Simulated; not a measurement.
**Calculated with an electronic-structure code: NiCl₂, relaxation**

Run with:

```bash
dft run input.yaml --threads 2 --pin off --max-ram 4096MiB --backend cpu --events-out ev --progress --plain --runs-dir out
```

input.yaml:

```yaml
crystal:
  lattice:
    - [5.66049598, 0.0, 0.0]
    - [0.0, 5.66049598, 0.0]
    - [0.0, 0.0, 3.72093652]
  atoms:
    - { symbol: Ni, position: [0.0, 0.0, 0.0], spin: 2.0 }
    - { symbol: Ni, position: [0.5, 0.5, 0.5], spin: -2.0 }
    - { symbol: Cl, position: [0.304, 0.304, 0.0] }
    - { symbol: Cl, position: [0.696, 0.696, 0.0] }
    - { symbol: Cl, position: [0.804, 0.196, 0.5] }
    - { symbol: Cl, position: [0.196, 0.804, 0.5] }
kpoints:
  mp_grid: { grid: [4, 4, 6], shift: [0, 0, 0] }
magnetization:
  spin_polarized: true
scf:
  occupations: { method: gaussian, width: 0.0405 }
  lower_state_search: "off"
hamiltonian:
  pseudopotentials: { kind: paw }
  xc: r2scan
basis:
  ecutwfc: 500
  fft_grid_basis: typed
relax:
  max_steps: 60
  cell: { p_target: 0.0 }
  f_tol: 0.03
output:
  forces: true
  stress: true
  eigenvalues: true
  bader: true
  populations: true
  elf: true
  write_potential: true
  volumetric_format: npy
  dos:
    e_range: [-12, 8]
    de: 0.05
    projected: { site_lists: { Cl: [Cl], Ni: [Ni] } }
  write_density: true
checkpoint:
  read: saved_state
```

Origin of the cell: a known structure type with other elements, at an estimated volume, so it need not be a known compound.

The saved state is a converged single point of the same cell, with its larger moments on Ni1 up, Ni2 down.

Steps («new basis» is an SCF on plane waves selected anew at the same cell):

| step | ΔF (meV/atom) | max force component (eV/Å) | P (GPa) | volume (Å³) | SCF iterations | step was |
| --- | --- | --- | --- | --- | --- | --- |
| 1 | 0.0 | 0.030 | -2.86 | 119.22 | 13 | accepted |
| 2 | -12.1 | 0.162 | -1.20 | 115.90 | 9 | accepted |
| 3 | -15.3 | 0.043 | 0.34 | 113.64 | 9 | accepted |
| 4 | -15.7 | 0.007 | 0.07 | 114.39 | 6 | accepted |
| 5 | -15.7 | 0.000 | 0.00 | 114.58 | 7 | accepted |
| 6 | -15.5 | 0.000 | -0.01 | 114.58 | 10 | new basis |

The starting structure.

Space group P4_2/mnm (No. 136); the run's cell has a = 5.660 Å, b = 5.660 Å, c = 3.721 Å, α = 90.00°, β = 90.00°, γ = 90.00°. Shortest distances: Cl–Ni 2.43 Å, Cl–Cl 3.14 Å.

The relaxed structure.

Space group P4_2/mnm (No. 136); the run's cell has a = 5.686 Å, b = 5.686 Å, c = 3.544 Å, α = 90.00°, β = 90.00°, γ = 90.00°. Shortest distances: Cl–Ni 2.37 Å, Cl–Cl 3.15 Å, Ni–Ni 3.54 Å.

```yaml
crystal:
  lattice:
    - [5.68565, 0.00000, 0.00000]
    - [0.00000, 5.68565, 0.00000]
    - [0.00000, 0.00000, 3.54443]
  atoms:
    - { symbol: Ni, position: [0.00000, 0.00000, 0.00000] }
    - { symbol: Ni, position: [0.50000, 0.50000, 0.50000] }
    - { symbol: Cl, position: [0.30391, 0.30391, 0.00000] }
    - { symbol: Cl, position: [0.69609, 0.69609, 0.00000] }
    - { symbol: Cl, position: [0.80391, 0.19609, 0.50000] }
    - { symbol: Cl, position: [0.19609, 0.80391, 0.50000] }
```

* Free energy lowered by: 15.5 meV/atom
* Volume change: -3.90 %
* Final pressure: -0.01 GPa
* Relaxation steps listed: 6
* Formation energy (elements under the same functional, gases as molecules, uncorrected): -1.004 eV/atom
* Gap on the mesh: 1.72 eV
* Site moments at the end (small spheres, which read low): Ni1 +1.6, Ni2 -1.6 μB
* Total moment: 0.00 μB

Caveats: the relaxation held the start's symmetry, so the end may be a saddle point.

Time: 2.9 min on 2 threads of Arm Neoverse V2, on a shared host, peak memory 0.84 GiB, from a saved density.
